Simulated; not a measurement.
Level of theory: DFT PBE, scalar-relativistic, plane waves, PAW. All cells share a 420 eV cutoff and Γ-centred k meshes spaced at most about 0.3 Å⁻¹ (about 0.25 or finer for metals, 2π included). No spin polarisation.

All energies are static (0 K, no zero-point motion).

Compare these two cells of Sb2O, each relaxed at this level.

A.

```yaml
crystal:
  lattice:
    - [3.13907, 0.00000, 0.00000]
    - [0.00000, 3.13907, 0.00000]
    - [0.00000, 0.00000, 6.43033]
  atoms:
    - { symbol: Sb, position: [0.00000, 0.50000, 0.26759] }
    - { symbol: Sb, position: [0.50000, 0.00000, 0.73241] }
    - { symbol: O, position: [0.00000, 0.00000, 0.00000] }
```

B.

```yaml
crystal:
  lattice:
    - [2.39774, -4.09979, 0.00000]
    - [2.39774, 4.09979, 0.00000]
    - [-2.28712, 0.00000, 7.97614]
  atoms:
    - { symbol: Sb, position: [0.12366, 0.76051, 0.54262] }
    - { symbol: Sb, position: [0.43060, 0.49927, 0.75841] }
    - { symbol: Sb, position: [0.49927, 0.43060, 0.25841] }
    - { symbol: Sb, position: [0.76051, 0.12366, 0.04262] }
    - { symbol: O, position: [0.82726, 0.85713, 0.19885] }
    - { symbol: O, position: [0.85713, 0.82726, 0.69885] }
```

Question: Which would you expect to be lower, and how large is the difference?

Answer: B is lower, by 35 meV/atom. A has space group P-4m2 (No. 115), 21.1 Å³/atom and no gap on its mesh; B has space group Cc (No. 9), 26.1 Å³/atom and no gap. Counting O atoms around Sb (those within 1.25 times the shortest such distance or 1.15 times the sum of covalent radii, 1.27 where that leaves under three), A has Sb 2 and B has Sb 1. B holds Sb–Sb bonds in all directions (shortest 2.92 Å); in A the shortest Sb–Sb distance is 3.14 Å, near bonding range too. Both come from invented guesses. The lowest form computed isn't among them: it has space group I4/mmm (No. 139), 25.8 Å³/atom and lies 14 meV/atom below the best shown.

Weakly bound directions are ill-defined at this level, which has no dispersion term (P-4m2), and this can change margins and order among such cells. These runs have no spin–orbit coupling, which can matter for Sb. Cells relaxed within their symmetry can be saddle points. Some structure types and database cells were kept out of the candidates from the start, so a known form may be missing.
